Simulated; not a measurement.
# 137Ba nuclear quadrupole resonance in Ba₃V₂O₈

Cell: a structure deposited in the COD whose atoms were relaxed with PBE, the cell held.

Space group R-3m:H (No. 166); a = 5.7624, c = 21.2874 Å, γ = 120.00°.

```csv
site,Wyckoff,site symmetry,x,y,z
Ba1,3a,-3m,0.0000,0.0000,0.0000
Ba2,6c,3m,0.0000,0.0000,0.7948
V,6c,3m,0.0000,0.0000,0.5929
O6,6c,3m,0.0000,0.0000,0.6731
O8,18h,.m,0.1624,0.3247,0.5655
```

One atom of each set is listed; the run and its k-mesh use a cell of 13 atoms with edges of 7.84, 7.84, 7.84 Å.

Level of theory: DFT, r2SCAN, plane waves and PAW, scalar-relativistic, 500 eV cutoff, Γ-centred 5×5×5 k-points, Fermi–Dirac smearing 0.02 eV.

137Ba: I = 3/2, Q = 236.0 mb (year-2017 value). Static lattice, zero field.

Sites with a gradient: Ba1 (1 atom; 6 O at 2.75 Å); Ba2 (2 atoms; 10 O at 2.59–2.94 Å).

**Question.** The simulated spectrum has lines at 30.6, 60.9 MHz. Sort them into the sets that belong together, and say which site each set most likely comes from.

**Answer.** For I = 3/2 there is one line, ν = (|C_Q|/2)(1 + η²/3)^½. Ba1: 60.9 MHz (|C_Q| = 122 MHz, η = 0.00). Ba2: 30.6 MHz (|C_Q| = 61.3 MHz, η = 0.00).

The sites follow from the calculation. An axis of threefold or higher order runs through Ba2 and Ba1, so V_zz lies along it and η is zero. Like point charges on the first shell alone (each adding as 1/d³) would give the same order.

The largest force is 0.4 eV/Å, so the atoms aren't at the calculated equilibrium and relaxing them would move these values. Without spin–orbit coupling (the program notes it for Ba) the gradients can shift by some per cent, and by up to a factor of two, as the program warns.

The run behind this (13 atoms in its input) took 30 s (wall time) on one thread of Intel Xeon 6975P-C (Granite Rapids). The command was `dft run input.yaml --threads 1 --pin off --max-ram 2560MiB --backend cpu --events-out ev --progress --plain --runs-dir out`. The host was shared with other jobs. The program was a development build.
